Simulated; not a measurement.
input.yaml

```yaml
crystal:
  lattice:
    - [6.1794938392, 0.0, 0.0]
    - [0.0, 6.1794938392, 0.0]
    - [0.0, 0.0, 6.1794938392]
  atoms:
    - { symbol: Lu, position: [0.0, 0.0, 0.0] }
    - { symbol: Lu, position: [0.5, 0.5, 0.5] }
    - { symbol: Lu, position: [0.25, 0.0, 0.5] }
    - { symbol: Lu, position: [0.75, 0.0, 0.5] }
    - { symbol: Lu, position: [0.5, 0.25, 0.0] }
    - { symbol: Lu, position: [0.5, 0.75, 0.0] }
    - { symbol: Lu, position: [0.0, 0.5, 0.25] }
    - { symbol: Lu, position: [0.0, 0.5, 0.75] }
hamiltonian:
  xc: revpbe
  pseudopotentials:
    kind: paw
    paw:
      Lu: "pseudopotentials/Lu.paw"
basis:
  ecutwfc: 420
  fft_grid_basis: typed
kpoints:
  mp_grid: { grid: [4, 4, 4], shift: [0, 0, 0] }
magnetization:
  spin_polarized: false
scf:
  occupations: { method: fermi_dirac, width: 0.1 }
relax:
  max_steps: 60
  f_tol: 0.01
  cell: {}
output:
  write_density: true
  write_potential: true
  elf: true
  volumetric_format: npy
```

Terminal output

```
Engine: dft, aarch64-unknown-linux-gnu
Pseudopotentials: kind: paw
Pseudopotential: Lu, paw, valence charge 25, recommended cutoff 420 eV (normal) 
Functional definition: revPBE
  parameter kappa = 1.245
  parameter beta = 0.06672455060314922
  exchange = pbe_x(kappa = kappa, mu = beta*pi^2/3)
  correlation = pbe_c(beta = beta)
Crystal: 8 atoms, lattice volume = 235.971 Å³
Basis set: ecut = 420 eV, 4625 PW (Γ), exchange–correlation on 90×90×90 points (8 copies of the dense FFT grid, shifted against one another)
Bands: 120, of which v1, the nominal top of the filled ones, is band 100 counted from 1 (99 counted from 0)
Symmetry: 48 space group operations
Space group: Pm-3n (ITA 223), of the structure as read, at distance tolerance 6.2e-5 Å
k-points: 10 of 64
Non-local potential: Lu, projectors of the file, l = 0: 3, l = 1: 2, l = 2: 2, l = 3: 3
PAW form: soft (Blöchl's): semilocal exchange-correlation on the pseudo side does not see the compensation charge
PAW frozen core: Lu, regenerated for the run's functional, and the local potential with it (the file was generated under x = pbe(κ = 0.804, μ = 0.2195149727645171), c = pbe(β = 0.06672455060314922))
PAW one-centre angular grid: Lu, 590 points (default); XC on 64 Gauss nodes
Initial density: superposition of atomic densities (neutral atoms: chi_scale 0, normalization atom), corrected by the library's trained network
Initial wavefunctions: pseudopotential atomic-orbital guess
Functional: x = revpbe(κ = 1.245, μ = 0.2195149727645171), c = pbe(β = 0.06672455060314922)
SCF iter   1: F=—  HF=-117927.567625 eV  |F-HF|=—  |Δ(HF+E_count)|=         —  Δρ=3.71e-3  dr2=3.74e-2  ethr=1.77e-3  ⟨swp⟩=6.1  Hψ=4321  notcnv=0  defer=1
SCF iter   2: F=—  HF=-117927.550226 eV  |F-HF|=—  |Δ(HF+E_count)|=   1.74e-2  Δρ=2.45e-3  dr2=1.52e-2  ethr=1.87e-5  ⟨swp⟩=3.0  Hψ=3377  notcnv=0  defer=5
SCF iter   3: F=—  HF=-117927.534733 eV  |F-HF|=—  |Δ(HF+E_count)|=   1.55e-2  Δρ=1.82e-3  dr2=9.34e-3  ethr=7.59e-6  ⟨swp⟩=3.2  Hψ=3011  notcnv=0  defer=5
SCF iter   4: F=—  HF=-117927.535415 eV  |F-HF|=—  |Δ(HF+E_count)|=   6.82e-4  Δρ=6.52e-4  dr2=5.50e-4  ethr=4.67e-6  ⟨swp⟩=2.0  Hψ=2181  notcnv=0  defer=6
SCF iter   5: F=—  HF=-117927.534068 eV  |F-HF|=—  |Δ(HF+E_count)|=   1.35e-3  Δρ=2.95e-4  dr2=9.69e-5  ethr=2.75e-7  ⟨swp⟩=3.1  Hψ=2887  notcnv=0  defer=7
SCF iter   6: F=—  HF=-117927.533581 eV  |F-HF|=—  |Δ(HF+E_count)|=   4.86e-4  Δρ=1.71e-4  dr2=6.10e-5  ethr=4.84e-8  ⟨swp⟩=3.0  Hψ=3076  notcnv=0  defer=6
SCF iter   7: F=—  HF=-117927.533484 eV  |F-HF|=—  |Δ(HF+E_count)|=   9.67e-5  Δρ=5.41e-5  dr2=7.26e-6  ethr=3.05e-8  ⟨swp⟩=3.5  Hψ=2870  notcnv=0  defer=6
SCF iter   8: F=—  HF=-117927.533475 eV  |F-HF|=—  |Δ(HF+E_count)|=   9.96e-6  Δρ=2.35e-5  dr2=7.36e-7  ethr=3.63e-9  ⟨swp⟩=2.8  Hψ=2533  notcnv=0  defer=6
...
  k-point 2: bands = ["-43.9579", "-43.9579", "-43.9424", "-43.9424", "-43.9272", "-43.9272", "-43.8606", "-43.8606", "-14.9377", "-14.9377", "-14.7140", "-14.7140", "-14.6577", "-14.6577", "-14.6534", "-14.6534", "-14.6031", "-14.6031", "-14.5586", "-14.5586", "-14.5384", "-14.5384", "-14.5269", "-14.5269", "-14.5084", "-14.5084", "-14.4389", "-14.4389", "-14.4316", "-14.4316", "-14.3563", "-14.3563", "7.2655", "7.2655", "7.2818", "7.2818", "7.2841", "7.2841", "7.3003", "7.3003", "7.3082", "7.3082", "7.3144", "7.3144", "7.3194", "7.3194", "7.3254", "7.3254", "7.3331", "7.3331", "7.3335", "7.3335", "7.3415", "7.3415", "7.3439", "7.3439", "7.3448", "7.3448", "7.3452", "7.3452", "7.3460", "7.3460", "7.3463", "7.3463", "7.3493", "7.3493", "7.3570", "7.3570", "7.3587", "7.3587", "7.3603", "7.3603", "7.3616", "7.3616", "7.4037", "7.4037", "7.4043", "7.4043", "7.4085", "7.4085", "7.4097", "7.4097", "7.4110", "7.4110", "7.4118", "7.4118", "7.4127", "7.4127", "7.9277", "7.9277", "10.4153", "10.4153", "11.0619", "11.0619", "11.8483", "11.8483", "11.9134", "11.9134", "12.5762", "12.5762", "12.6510", "12.6510", "12.7333", "12.7333", "12.8938", "12.8938", "13.0065", "13.0065", "14.3347", "14.3347", "14.3724", "14.3724", "15.4595", "15.4595", "15.4994", "15.4994", "15.9355", "15.9355", "16.5920", "16.5920"]
  k-point 9: bands = ["-43.9423", "-43.9423", "-43.9423", "-43.9423", "-43.9423", "-43.9423", "-43.8611", "-43.8611", "-14.6962", "-14.6962", "-14.6962", "-14.6962", "-14.6962", "-14.6962", "-14.6268", "-14.6268", "-14.5737", "-14.5737", "-14.5737", "-14.5737", "-14.5737", "-14.5737", "-14.5435", "-14.5435", "-14.5435", "-14.5435", "-14.4725", "-14.4725", "-14.4725", "-14.4725", "-14.4725", "-14.4725", "7.3031", "7.3031", "7.3031", "7.3031", "7.3031", "7.3031", "7.3138", "7.3138", "7.3138", "7.3138", "7.3140", "7.3140", "7.3160", "7.3160", "7.3160", "7.3160", "7.3160", "7.3160", "7.3314", "7.3314", "7.3314", "7.3314", "7.3314", "7.3314", "7.3387", "7.3387", "7.3418", "7.3418", "7.3418", "7.3418", "7.3418", "7.3418", "7.3463", "7.3463", "7.3463", "7.3463", "7.3463", "7.3463", "7.3519", "7.3519", "7.3519", "7.3519", "7.4078", "7.4078", "7.4078", "7.4078", "7.4078", "7.4078", "7.4078", "7.4078", "7.4091", "7.4091", "7.4091", "7.4091", "7.4091", "7.4091", "9.9152", "9.9152", "9.9631", "9.9631", "9.9631", "9.9631", "9.9631", "9.9631", "12.7149", "12.7149", "12.7149", "12.7149", "13.1547", "13.1547", "13.1547", "13.1547", "13.1547", "13.1547", "13.4428", "13.4428", "13.4428", "13.4428", "13.4428", "13.4428", "16.0799", "16.0799", "16.0799", "16.0799", "16.0799", "16.0799", "16.9906", "16.9906"]
--- Relaxed structure (3 steps of the walk, 3 accepted, 1 SCFs on fresh bases) ---
  F+E_penalty+E_count = -117927.70916542 eV   max|allowed force component| = 1.991e-17 eV/Å   (the final SCF, on the basis selected at the relaxed cell)
  cell:  # Å, volume = 254.4150 Å³
    - [6.336472529384478, -4.814824860968089e-34, 1.5407439555097885e-33]
    - [-4.814824860968089e-34, 6.336472529384478, -2.5679065925163143e-34]
    - [-5.135813185032629e-34, -2.5679065925163143e-34, 6.336472529384478]
  atoms:
    - { symbol: Lu, position: [-1.6434934624449989e-34, 1.9706297734208865e-34, 1.558323379311411e-35] }
    - { symbol: Lu, position: [0.5, 0.5, 0.5] }
    - { symbol: Lu, position: [0.25, 1.4625514216245625e-34, 0.5] }
    - { symbol: Lu, position: [0.7500000000000001, -2.775763519398446e-35, 0.5] }
    - { symbol: Lu, position: [0.5, 0.25, -1.9219321678174052e-34] }
    - { symbol: Lu, position: [0.5, 0.7500000000000001, 2.2335968436796874e-34] }
    - { symbol: Lu, position: [2.8780792178382625e-34, 0.5, 0.25] }
    - { symbol: Lu, position: [2.878079217838263e-34, 0.5, 0.7500000000000001] }
```

Launched by

```sh
dft run input.yaml --threads 4 --pin off --max-ram 8192MiB --backend cpu --events-out ev --progress --plain --runs-dir out
```

On 4 threads of Arm Neoverse N1 (shared host) this took about 56 s of wall time and 220 s of CPU time, with 0.95 GiB at the peak.
